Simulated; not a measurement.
Relaxing vanadium (fcc)

Method: DFT, RPBE, plane waves (420 eV) with PAW, scalar-relativistic. The PAW files were generated under PBE, with cores re-solved for the functional.

k-point mesh 14×14×14, Fermi-Dirac smearing 0.1 eV, no spin polarisation. Cell and atoms relax.

Starting structure:

```cif
data_structure
_symmetry_space_group_name_H-M 'P 1'
_symmetry_Int_Tables_number 1
_cell_length_a 2.6941
_cell_length_b 2.6941
_cell_length_c 2.6941
_cell_angle_alpha 60.000
_cell_angle_beta 60.000
_cell_angle_gamma 60.000
_cell_volume 13.83
loop_
_atom_site_label
_atom_site_type_symbol
_atom_site_fract_x
_atom_site_fract_y
_atom_site_fract_z
_atom_site_occupancy
V1 V 0.00000 0.00000 0.00000 1
```

Task: What cell does the relaxation end in?

Result: Fm-3m with a = 3.849 Å; 14.26 Å³ per atom against 13.83 at the start (3.1 %).

Task: How much energy does the relaxation gain?

Result: 7.0 meV per atom.

Timing: the RPBE relaxation behind this took 2.4 s (wall time) on 2 threads (processor not recorded). The program was a development build.
